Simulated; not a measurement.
Wanted: the native input for a run.

```yaml
Task: single point
Functional: PBEsol
Potentials_or_basis: built-in PAW earlier set
Cutoff: "500 eV (not typed: the program's choice for these potentials)"
k_mesh: 5 × 5 × 4
Occupations: gaussian, width 0.05 eV
Spin: collinear spin, ferromagnetic start
Starting_moments: "[0.5, 0.0, 0.0] μB"
Hubbard_terms: Tc d U = 2 eV
Hubbard_projectors: ortho-atomic (the default)
Double_counting: fll (the default)
```

TcTe2:

```
CELL_PARAMETERS angstrom
3.54464 -2.17293 0.00000
3.54464 2.17293 0.00000
-0.00349 0.00000 4.99869
ATOMIC_POSITIONS crystal
Tc 0.00000 0.00000 0.00000
Te 0.68790 0.68790 0.28890
Te 0.31210 0.31210 0.71110
```

The cell comes from a database or a generator and needn't be the stable form of this composition.

These files were run (other wordings do the same):

input.yaml

```yaml
crystal:
  lattice:
    - [3.54463958, -2.17293457, 0.0]
    - [3.54463958, 2.17293457, 0.0]
    - [-0.00348974, 0.0, 4.99868512]
  atoms:
    - { symbol: Tc, position: [0.0, 0.0, 0.0], spin: 0.5 }
    - { symbol: Te, position: [0.6879, 0.6879, 0.2889] }
    - { symbol: Te, position: [0.3121, 0.3121, 0.7111] }
hamiltonian:
  xc: pbesol
  pseudopotentials: { kind: paw }
  hubbard: { sites: [{ species: Tc, l: d, u_eff: 2.0 }] }
magnetization:
  spin_polarized: true
kpoints:
  mp_grid: { grid: [5, 5, 4] }
scf:
  occupations: { method: gaussian, width: 0.05 }
output:
  forces: true
  stress: true
  eigenvalues: true
```

Potentials or basis: built-in PAW earlier set.

Command:

```console
$ dft run input.yaml --threads 2 --pin off --max-ram 5632MiB --backend cpu --events-out ev --progress --plain --runs-dir out
```

Results of the run:

- Pressure: -1.3 GPa
- Largest force: 1.201 eV/Å
- Band gap on the k mesh: none (metal or under the smearing width)
- Net moment: 2.53 μB per cell
- Absolute moment: 2.83 μB per cell
- Site moments: Tc +2.16; Te -0.05 μB

Caveat: the magnetic or orbital state may not be the lowest; the PAW data sets come from PBE, with cores solved anew for the run's functional, which leaves a small shift of forces and pressure; the U is typed as a test and isn't derived for this compound; forces of over 1 eV/Å show positions far from the minimum, so gaps and moduli don't describe the material at rest.

Wall time 3.6 s on 2 threads of AMD EPYC 9R45 96-Core Processor (Zen 5), with other jobs on the host, peak memory 0.6 GiB.
